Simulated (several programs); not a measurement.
## Many methods on one cell: MoS2 (bilayer, stacking AB')

A MoS2 bilayer, stacking AB', relaxed with r2SCAN+rVV10 in the unnamed code, was computed with several methods. In-plane lattice: a = 3.172 Å, b = 3.172 Å, γ = 120.0°; thickness between the outer nuclei 9.91 Å. Mo has 6 S at 2.40 Å; S has 3 Mo at 2.40 Å. The structure was generated, not taken from experiment, and needn't be the ground state; spin polarisation is off.

```yaml
crystal:
  lattice:
    - [3.17156, 0.00000, 0.00000]
    - [-1.58578, 2.74666, 0.00000]
    - [0.00000, 0.00000, 43.38004]
  atoms:
    - { symbol: Mo, position: [0.33333, 0.66667, 0.24434] }
    - { symbol: S, position: [0.66667, 0.33333, 0.28021] }
    - { symbol: S, position: [0.66667, 0.33333, 0.20847] }
    - { symbol: Mo, position: [0.00000, 0.00000, 0.40112] }
    - { symbol: S, position: [0.66667, 0.33333, 0.43698] }
    - { symbol: S, position: [0.66667, 0.33333, 0.36525] }
```
Two periodic directions, a and b.

Gaps and times are for a single point on this cell. Times are rough, from shared hosts (Arm Neoverse V1), and each method has its own mesh and cell size. PM6 (MOPAC), PM7 (MOPAC), GFN1-xTB (tblite), GFN2-xTB (tblite) treat a cluster of cells at its zone centre, which samples few k points: where these miss a band edge, the gap comes out too large for that reason alone. Gaps from k meshes are read at a limited set of points (mesh, symmetry points, PBE's band edges), so each method's own least gap may be somewhat smaller. Force fields have no electrons; where one was fitted to this phase, its volume and modulus reflect the fit. xTB and the PM methods were fitted mostly to molecules, and can miss a solid's gap by electronvolts. Times of the plane-wave rungs are withheld (a dash), since they come from other jobs, hosts and meshes; the meshes of hybrids and Hartree-Fock don't converge their gaps to the digits shown. d marks a direct gap, i an indirect one (no mark: not told apart), a dash a value that wasn't computed or didn't pass its checks.

```json
{"method": "MoS.rebomos (LAMMPS)", "kind": "force field", "gap (eV)": "–", "atoms computed": "6", "processor time": "–"}
{"method": "GFN1-xTB (tblite)", "kind": "tight binding", "gap (eV)": "1.66", "atoms computed": "cluster", "processor time": "–"}
{"method": "GFN2-xTB (tblite)", "kind": "tight binding", "gap (eV)": "1.86", "atoms computed": "cluster", "processor time": "–"}
{"method": "light PBE (260 eV, its own mesh)", "kind": "light plane-wave", "gap (eV)": "1.42 i", "atoms computed": "6", "processor time": "4.9 s"}
{"method": "PBE", "kind": "semilocal", "gap (eV)": "1.43 i", "atoms computed": "6", "processor time": "–"}
{"method": "LDA", "kind": "semilocal", "gap (eV)": "1.42 i", "atoms computed": "6", "processor time": "–"}
{"method": "r2SCAN", "kind": "semilocal", "gap (eV)": "1.52 i", "atoms computed": "6", "processor time": "–"}
{"method": "PM7 (MOPAC)", "kind": "semi-empirical", "gap (eV)": "4.00", "atoms computed": "cluster", "processor time": "–"}
{"method": "PM6 (MOPAC)", "kind": "semi-empirical", "gap (eV)": "3.98", "atoms computed": "cluster", "processor time": "–"}
{"method": "PBE+SOC", "kind": "semilocal", "gap (eV)": "1.43 i", "atoms computed": "6", "processor time": "–"}
{"method": "LC-ωPBE", "kind": "hybrid", "gap (eV)": "5.93 i", "atoms computed": "6", "processor time": "–"}
{"method": "HSE06", "kind": "hybrid", "gap (eV)": "1.94 i", "atoms computed": "6", "processor time": "–"}
{"method": "PBE0", "kind": "hybrid", "gap (eV)": "2.62 i", "atoms computed": "6", "processor time": "–"}
```

Against HSE06 (1.94 eV) the nearest gap at the points sampled is that of GFN2-xTB (tblite) (-0.08 eV) and the farthest that of LC-ωPBE (+3.98 eV). HSE06 is only a yardstick of convenience, and nearness to it can be luck.

Runs without a result: GLLB-SC (GPAW) (single point).

Only the rows marked +SOC include spin-orbit coupling.
